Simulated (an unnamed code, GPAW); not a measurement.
## A script for CaCd2P2 (GLLB-SC)

These are simulated results from GPAW 26.7.0, not measurements. The cell was built from a prototype and was relaxed with r2SCAN in plane waves (unnamed code). It may be hypothetical. All runs are without spin polarisation.

It is trigonal, P-3m1 (No. 164); conventional cell a = 4.288 Å, c = 7.041 Å, 22.43 Å³ an atom. Ca has 6 P at 3.00 Å; Cd has 4 P at 2.62–2.80 Å; P has 4 Cd at 2.62–2.80 Å and 3 Ca at 3.00 Å.

GLLB-SC is a model potential. Its fundamental gap is the Kohn-Sham gap plus a derivative discontinuity, which the script evaluates at the band edges among the listed k points. Its total energy isn't variational and serves nothing here.

run.py reads:

```python
import json
from ase import Atoms
from gpaw import GPAW, PW, FermiDirac

atoms = Atoms(['Ca', 'Cd', 'Cd', 'P', 'P'],
              cell=[[4.28830115, 0.0, 0.0], [-2.14415057, 3.71377773, 0.0], [0.0, 0.0, 7.04131161]],
              scaled_positions=[[0.0, 0.0, 0.0], [0.333333333, 0.666666667, 0.638213014], [0.666666667, 0.333333333, 0.361786986], [0.333333333, 0.666666667, 0.240841723], [0.666666667, 0.333333333, 0.759158277]],
              pbc=True)
calc = GPAW(mode=PW(400), xc='GLLBSC', kpts={'size': (6, 6, 2), 'gamma': True},
            occupations=FermiDirac(0.02), maxiter=100, legacy_gpaw=True, txt='gpaw.txt')
atoms.calc = calc
res = {'energy': atoms.get_potential_energy(force_consistent=True)}
res['electrons'] = calc.get_number_of_electrons()
res['k'] = calc.get_ibz_k_points().tolist()
res['levels'] = [calc.get_eigenvalues(kpt=i).tolist() for i in range(len(res['k']))]
points = [[0.0, 0.0, 0.0], [0.5, 0.0, 0.0], [0.333333, 0.333333, 0.0], [0.0, 0.0, 0.5], [0.5, 0.0, 0.5], [0.333333, 0.333333, 0.5]]
bands = calc.fixed_density(kpts=points, symmetry='off', nbands=round(res['electrons']) // 2 + 6, convergence={'bands': -2}, txt='bands.txt')
res['points'] = [bands.get_eigenvalues(kpt=i).tolist() for i in range(len(points))]
homo, lumo = bands.get_homo_lumo()
potential = calc.hamiltonian.xc.response.calculate_discontinuity_potential(homo, lumo)
res['discontinuity'] = bands.hamiltonian.xc.response.calculate_discontinuity(potential)
json.dump(res, open('results.json', 'w'))
print('free energy (eV):', round(res['energy'], 5))
```

Command: `python run.py`.

The log gpaw.txt, trimmed of paths, versions and times, then the last line on the terminal. An iter line gives the energy in eV and the logarithms of the changes of orbitals (plane waves alone) and density (c: converged):

```
___ ___ ___ _ _ _
 |   |   |_  | | | |

 | | | | | . | | | |

 |__ |  _|___|_____|  26.7.0
 |___|_|

Input parameters:
  kpts: {gamma: True,
         size: (6, 6, 2)}
  maxiter: 100
  mode: {ecut: 400.0,
         name: pw}
  occupations: {fixmagmom: False,
                name: fermi-dirac,
                width: 0.02}
  xc: GLLBSC

System changes: positions, numbers, cell, pbc, initial_charges, initial_magmoms

Initialize ...

species:
  Ca:
    name:    Calcium
    Z:       20.0
    valence: 10
    core:    10
    charge:  0.0  # [|e|]
    compensation charges:
      type: gauss
      rc: 0.37  # [Å]
      lmax: 2
    cutoffs:
      filter: 2.10  # [Å]
      core: 1.17  # [Å]
    projectors
    | kind |    occ | energy [eV] | rcut [Å] |

    |------|--------|-------------|----------|

    |   3s |  2.000 |     -47.199 |    1.175 |

    |   4s |  2.000 |      -5.401 |    1.175 |

    |   3p |  6.000 |     -27.958 |    1.154 |

    |    p |        |      -0.747 |    1.154 |

    |    d |        |       0.000 |    0.937 |

    Using partial waves for Ca as LCAO basis

  Cd:
    name:    Cadmium
    Z:       48.0
    valence: 12
    core:    36
    charge:  0.0  # [|e|]
    compensation charges:
      type: gauss
      rc: 0.38  # [Å]
      lmax: 2
    cutoffs:
      filter: 2.12  # [Å]
      core: 2.62  # [Å]
    projectors
    | kind |    occ | energy [eV] | rcut [Å] |

    |------|--------|-------------|----------|

    |   5s |  2.000 |      -8.047 |    1.191 |

    |   5p |  0.000 |      -3.235 |    1.228 |

    |   4d | 10.000 |     -14.478 |    1.164 |

    |    s |        |      19.165 |    1.191 |

    |    p |        |      23.976 |    1.228 |

    |    d |        |      12.733 |    1.164 |

    Using partial waves for Cd as LCAO basis

  P:
    name:    Phosphorus
    Z:       15.0
    valence: 5
    core:    10
    charge:  0.0  # [|e|]
    compensation charges:
      type: gauss
      rc: 0.30  # [Å]
      lmax: 2
    cutoffs:
      filter: 1.69  # [Å]
      core: 1.81  # [Å]
    projectors
    | kind |    occ | energy [eV] | rcut [Å] |

    |------|--------|-------------|----------|

    |   3s |  2.000 |     -16.108 |    0.953 |

    |   3p |  3.000 |      -7.835 |    0.953 |

    |    s |        |      11.103 |    0.953 |

    |    p |        |      19.376 |    0.953 |

    |    d |        |       0.000 |    0.953 |

    Using partial waves for P as LCAO basis

Reference energy: -341263.894245  # eV

Spin-paired calculation

Convergence criteria:
 Maximum [total energy] change in last 3 cyles: 0.0005 eV / valence electron
 Maximum integral of absolute [dens]ity change: 0.0001 electrons / valence electron
 Maximum integral of absolute [eigenst]ate change: 4e-08 eV^2 / valence electron
 Maximum number of scf [iter]ations: 100
 (Square brackets indicate name in SCF output, whereas a 'c' in
 the SCF output indicates the quantity has converged.)

Symmetries present (total): 2

  ( 1  0  0)  (-1  0  0)
  ( 0  1  0)  ( 0 -1  0)
  ( 0  0  1)  ( 0  0 -1)

72 k-points: 6 x 6 x 2 Monkhorst-Pack grid + [1/12,1/12,1/4]
40 k-points in the irreducible part of the Brillouin zone
       k-points in crystal coordinates                weights
   0:     0.00000000    0.00000000    0.00000000          1/72
   1:     0.00000000    0.00000000    0.50000000          1/72
   2:     0.00000000    0.16666667    0.00000000          2/72
   3:     0.00000000    0.16666667    0.50000000          2/72
   4:     0.00000000    0.33333333    0.00000000          2/72
   5:     0.00000000    0.33333333    0.50000000          2/72
   6:     0.00000000    0.50000000    0.00000000          1/72
   7:     0.00000000    0.50000000    0.50000000          1/72
   8:     0.16666667   -0.33333333    0.00000000          2/72
   9:     0.16666667   -0.33333333    0.50000000          2/72
          ...
  39:     0.50000000    0.50000000    0.50000000          1/72

Wave functions: Plane wave expansion
  Cutoff energy: 400.000 eV
  Number of coefficients (min, max): 1996, 2052
  Pulay-stress correction: 0.000000 eV/Ang^3 (de/decut=0.000000)
  Using FFTW library
  ScaLapack parameters: grid=1x1, blocksize=None
  Wavefunction extrapolation:
    Improved wavefunction reuse through dual PAW basis

Occupation numbers: Fermi-Dirac:
  width: 0.0200  # eV

Eigensolver
   Davidson(niter=2)

Densities:
  Coarse grid: 20*20*35 grid
  Fine grid: 40*40*70 grid
  Total Charge: 0.000000

Density mixing:
  Method: separate
  Backend: msr1
  Linear mixing parameter: 0.05
  old densities: 10
  Width of damping distribution: 1.1
  Damping of long wavelength oscillations: 20

Hamiltonian:
  XC and Coulomb potentials evaluated on a 40*40*70 grid
  Using the GLLBSC Exchange-Correlation functional
  External potential:
    NoExternalPotential

XC parameters: GLLBSC functional being used consists of
  -----------------------------------------------------------------------
  | Weight | Module     | Description                                   |

  -----------------------------------------------------------------------
  |  1.000 | SCREENING  | GGA_X_PBE_SOL with 2 nearest neighbor stencil |

  |  1.000 | RESPONSE   | eps=0.0500 eV                                 |

  |  1.000 | XC         | GGA_C_PBE_SOL with 2 nearest neighbor stencil |

  -----------------------------------------------------------------------

Total number of cores used: 1

Number of atoms: 5
Number of atomic orbitals: 31
Number of bands in calculation: 31
Number of valence electrons: 44
Bands to converge: occupied

... initialized

Initializing position-dependent things.

Density initialized from atomic densities
Creating initial wave functions:
  31 bands from LCAO basis set
Positions:
   0 Ca     0.000000    0.000000    0.000000    ( 0.0000,  0.0000,  0.0000)
   1 Cd     0.000000    2.475852    4.493857    ( 0.0000,  0.0000,  0.0000)
   2 Cd     2.144151    1.237926    2.547455    ( 0.0000,  0.0000,  0.0000)
   3 P      0.000000    2.475852    1.695842    ( 0.0000,  0.0000,  0.0000)
   4 P      2.144151    1.237926    5.345470    ( 0.0000,  0.0000,  0.0000)

Unit cell:
           periodic     x           y           z      points  spacing
  1. axis:    yes    4.288301    0.000000    0.000000    20     0.1857
  2. axis:    yes   -2.144151    3.713778    0.000000    20     0.1857
  3. axis:    yes    0.000000    0.000000    7.041312    35     0.2012

  Lengths:   4.288301   4.288301   7.041312
  Angles:   90.000000  90.000000 120.000000

Effective grid spacing dv^(1/3) = 0.2001

iter:   1   -21.048187
iter:   2   -20.810607   -0.69  -1.14
iter:   3   -24.017806   -0.54  -1.09
iter:   4   -19.465366   -1.01  -1.01
iter:   5   -19.070484   -2.04  -1.22
iter:   6   -18.929942   -2.25  -1.44
iter:   7   -18.928398   -2.91  -1.61
iter:   8   -18.947728c  -2.73  -1.84
iter:   9   -19.025283   -3.22  -2.21
iter:  10   -19.003863   -4.13  -2.80
iter:  11   -19.006180c  -4.72  -3.23
iter:  12   -19.004930c  -5.57  -3.62
iter:  13   -18.999998c  -6.32  -3.92
iter:  14   -19.002730c  -6.72  -3.93
iter:  15   -19.001656c  -7.72c -4.47c

Converged after 15 iterations.

Energy contributions relative to reference atoms: (reference = -341263.894245)

Kinetic:       +109.645540
Potential:      -96.388796
External:        +0.000000
XC:             -32.097767
Entropy (-ST):   -0.000000
Local:           -0.160634
SIC:             +0.000000
--------------------------
Free energy:    -19.001656
Extrapolated:   -19.001656

GLLBSC response reference energy: 5.28873 eV (from HOMO)

Showing only first 2 kpts
 Kpt  Band  Eigenvalues  Occupancy
  0    20      5.28876    2.00000
  0    21      5.28876    2.00000
  0    22      6.55836    0.00000
  0    23      6.61586    0.00000

  1    20      4.75799    2.00000
  1    21      4.75800    2.00000
  1    22      6.69578    0.00000
  1    23      7.45254    0.00000

Fermi level: 6.16328

Gap: 1.270 eV
Transition (v -> c):
  (s=0, k=0, n=21, [0.00, 0.00, 0.00]) -> (s=0, k=0, n=22, [0.00, 0.00, 0.00])
No difference between direct/indirect transitions

free energy (eV): -19.00166
```

The gap in the log is over the mesh alone; results.json adds the listed points. GLLB-SC gives a gap of 1.81 eV (1.270 eV Kohn-Sham over the listed points plus 0.545 eV discontinuity). On the same cell, plane-wave PBE (unnamed code, 12×12×4 k points and the special points) gives a gap of 0.87 eV and r2SCAN a gap of 1.34 eV; on shared hosts these took about 20 and 50 core-seconds on the 5-atom cell. Semilocal gaps usually lie below measured ones.

The runs are scalar-relativistic, without spin-orbit coupling.
